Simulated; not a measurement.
# LiBH4: phonon entropy against temperature

All results are calculated. Harmonic vibrational free energy, entropy and heat capacity at constant volume, per atom, from the force constants of a q mesh, imaginary modes left out; plane waves with PAW datasets, Gamma-centred k mesh.

The cell holds 24 atoms and has a = 7.501 Å, b = 4.390 Å, c = 6.500 Å, α = 90.00°, β = 90.00°, γ = 90.00°; their positions aren't printed.

Settings of every row: functional PBE; dispersion none; spin none; wave cutoff 420 eV; k mesh 4x6x4; occupations fixed; smearing width 0 eV; pressure 0 GPa; phonon method linear response; q mesh 1x2x1.

Limits: coarse q mesh; image ties in doubt; phonon interpolation lacks quadrupole term; the cell comes from a prototype or a list of computed structures and needn't be the stable phase.

| row | temperature (K) | phonon entropy (kB/atom) | phonon free energy (meV/atom) | phonon heat capacity (kB/atom) |
| --- | --- | --- | --- | --- |
| 1 | 200 | 0.917 | 176.9 | 1.126 |
| 2 | 300 | 1.429 | 166.8 | 1.402 |
| 3 | 400 | 1.863 | 152.5 | 1.618 |
| 4 | 500 | ? | ? | ? |
| 5 | 600 | 2.588 | 114 | 1.966 |
| 6 | 700 | 2.902 | 90.3 | 2.105 |
| 7 | 800 | 3.191 | 64 | 2.225 |
| 8 | 900 | 3.459 | 35.3 | 2.326 |
| 9 | 1000 | 3.709 | 4.4 | 2.413 |

Question: what phonon entropy should row 4 give?

Worked fit of phonon entropy. Entropy rises as the heat capacity times the change of ln T, so take t = ln(T / 300 K). The shown rows have t = -0.4055, 0, 0.2877, 0.6931, 0.8473, 0.9808, 1.0986, 1.204. Least squares give phonon entropy = 1.4229 + 1.40438 × t + 0.40792 × t² kB/atom; a straight line predicts inner rows, each left out in turn, worse (root mean square 0.091 against 0.0051 kB/atom). The rows lie off it by -0.003, 0.006, 0.002, -0.004, -0.004, -0.002, 0.001, 0.004 (root mean square 0.0036 kB/atom), a smooth pattern that one more power would take up: the form is only approximate. The slope at t = 0, 1.4 kB/atom, estimates the heat capacity at 300 K. The withheld row has t = 0.5108, so the fit gives 1.4229 + 1.40438 × (0.5108) + 0.40792 × (0.5108)² = 2.247 kB/atom.

The calculation gave 2.245 kB/atom. The fit lies 0.002 kB/atom (0.072 % of the column's range) above it; its largest miss of a shown row is 0.006 kB/atom.

The other values of row 4: phonon free energy 134.8 meV/atom; phonon heat capacity 1.805 kB/atom.

Cost: the PBE phonon run behind this took 21 min (wall time) on one thread of Arm Neoverse V1, with a peak memory of 1.7 GiB. The command was `dft run input.yaml --threads 1 --pin off --max-ram 2560MiB --backend cpu --events-out ev --progress --plain --runs-dir out`. The host was shared with other jobs. The program was a development build.
